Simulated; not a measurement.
Free-standing sheet of Ta2NF2 (a trial structure of the M2XT2 fcc type):

```xyz
5
Lattice="3.2804 0.0000 0.0000 -1.6402 2.8409 0.0000 0.0000 0.0000 34.0000" Properties=species:S:1:pos:R:3 pbc="T T F"
Ta    0.0000    1.8939   17.9948
Ta    1.6402    0.9470   16.0052
N     0.0000    0.0000   17.0000
F     1.6402    0.9470   19.3320
F     0.0000    1.8939   14.6680
```

The calculation used DFT PBE+D3(BJ), scalar-relativistic, plane waves, PAW. Settings: cutoff 420 eV, Γ-centred mesh 12×12×1 on the computed 5-atom cell, Gaussian smearing of 0.10 eV; no spin polarisation. No periodic images along c.

Without a field its gap is none (metal or semimetal).

Q: An external electric field is applied along +c with the atoms held. How do the gap, the energy and the largest force respond?

A:
```csv
field (V/Å),gap,ΔE (meV/cell),largest force (eV/Å)
-0.20,none (metal or semimetal),-5.5,0.060
+0.10,none (metal or semimetal),-1.4,0.031
+0.20,none (metal or semimetal),-5.5,0.060
+0.35,none (metal or semimetal),-16.7,0.105
```

Spin-orbit coupling is left out, which matters for the bands of heavy elements. Spin polarisation was left out, and a magnetic state may lie lower.

Run times: 5 timed runs behind this (PBE+D3(BJ) single point; inputs of 5 atoms) took 17 s to 2.6 min of wall time each (median 17 s), on one thread (processor not recorded). The program was a development build.
